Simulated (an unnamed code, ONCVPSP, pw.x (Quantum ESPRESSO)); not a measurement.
## hafnium (Hf): does the ONCV potential hold in the solid?

| Quantity | Value |
| --- | --- |
| Element | Hf |
| Generator | ONCVPSP 4.0.1 |
| Type | optimised norm-conserving Vanderbilt (ONCV) |
| Functional | PBEsol |
| Relativity | scalar-relativistic |
| Frozen core | [Kr] 4d10 4f14 |
| Valence charge | 12 |
| Reference configuration | 5s2 5p6 5d2 6s1.75 (charge +0.25) |
| Partial waves | 5s+6s: rc 1.80 bohr, ncon 4, nbas 9, qcut 7.8 1/bohr, 2 projectors; 5p: rc 2.05 bohr, ncon 4, nbas 7, qcut 8.1 1/bohr, 1 projector; 5d: rc 1.90 bohr, ncon 4, nbas 8, qcut 4.5 1/bohr, 2 projectors, debl 3 Ha |
| Local potential | polynomial inside 1.30 bohr (lpopt 4, dvloc0 4 Ha) |
| Core correction | none |

Atomic tests: cutoffs needed: 20 Ha and 53 Ha (the cutoffs (Ha) at which the residual kinetic energy of the hardest occupied pseudo-wave falls to 1 and 0.1 mHa per electron); ghost test: no bound ghost flagged; GHOST(+) flagged for s at 384.1 eV; largest excitation error: -194 meV (all-electron minus pseudo) for 5s2 5p5 5d2 6s2, out of 4 test configurations.

Crystal test: diamond Hf in pw.x 7.5, no spin, 8³ k-points, Fermi–Dirac smearing 0.01 Ry, cutoffs 125/500 Ry. The lattice is a test structure that the element need not adopt, and mesh and smearing are coarse.

pw.x input:

```
&control
  calculation='scf', prefix='x', pseudo_dir='./', outdir='./tmp', tstress=.true., disk_io='low'
/
&system
  ibrav=0, nat=2, ntyp=1, ecutwfc=125, ecutrho=500, nbnd=21,
  occupations='smearing', smearing='fd', degauss=0.01
/
&electrons
  conv_thr=1e-09, mixing_beta=0.4, electron_maxstep=70
/
ATOMIC_SPECIES
Hf 1.0 Hf.UPF
CELL_PARAMETERS angstrom
  0.00000000 3.19305133 3.19305133
  3.19305133 0.00000000 3.19305133
  3.19305133 3.19305133 0.00000000
ATOMIC_POSITIONS crystal
Hf 0.0000 0.0000 0.0000
Hf 0.2500 0.2500 0.2500
K_POINTS automatic
8 8 8 0 0 0
```

```bash
pw.x < Hf.scf.in > Hf.scf.out
```

**Question.** How does the run end?

**Answer.** It converges; the pressure is -0.52 GPa against -0.01 GPa from all-electron LAPW. This is a poor potential for the solid. The log shows:

```
     number of Kohn-Sham states=           21
     kinetic-energy cutoff     =     125.0000  Ry
     charge density cutoff     =     500.0000  Ry
     scf convergence threshold =      1.0E-09
     Exchange-correlation= PBESOL
     number of k points=    29  Fermi-Dirac smearing, width (Ry)=  0.0100
     iteration #  1     ecut=   125.00 Ry     beta= 0.40
     total energy              =    -198.12963975 Ry
     estimated scf accuracy    <       0.14317145 Ry
     iteration #  2     ecut=   125.00 Ry     beta= 0.40
     total energy              =    -198.14445953 Ry
     estimated scf accuracy    <       0.00923879 Ry
     iteration #  3     ecut=   125.00 Ry     beta= 0.40
     total energy              =    -198.14577860 Ry
     estimated scf accuracy    <       0.00142135 Ry
     iteration #  4     ecut=   125.00 Ry     beta= 0.40
     total energy              =    -198.14586926 Ry
     estimated scf accuracy    <       0.00006848 Ry
     iteration #  5     ecut=   125.00 Ry     beta= 0.40
     total energy              =    -198.14588628 Ry
     estimated scf accuracy    <       0.00001939 Ry
     iteration #  6     ecut=   125.00 Ry     beta= 0.40
     total energy              =    -198.14589132 Ry
     estimated scf accuracy    <       0.00000074 Ry
     iteration #  7     ecut=   125.00 Ry     beta= 0.40
     total energy              =    -198.14589132 Ry
     estimated scf accuracy    <       0.00000011 Ry
     iteration #  8     ecut=   125.00 Ry     beta= 0.40
     the Fermi energy is     8.3683 ev
!    total energy              =    -198.14589135 Ry
     estimated scf accuracy    <          7.5E-10 Ry
     smearing contrib. (-TS)   =      -0.02109625 Ry
     The total energy is F=E-TS. E is the sum of the following terms:
     one-electron contribution =     -91.76277387 Ry
     hartree contribution      =      45.72913625 Ry
     xc contribution           =     -23.53632146 Ry
     ewald contribution        =    -128.55483602 Ry
     convergence has been achieved in   8 iterations
          total   stress  (Ry/bohr**3)                   (kbar)     P=       -5.23
```

One of the runs behind this, made with ONCVPSP, took 3.7 s of wall time on one thread of Intel Xeon 6975P-C. Launch command: `oncvpsp.x < Hf.dat > Hf.out`. The machine was shared with other jobs.
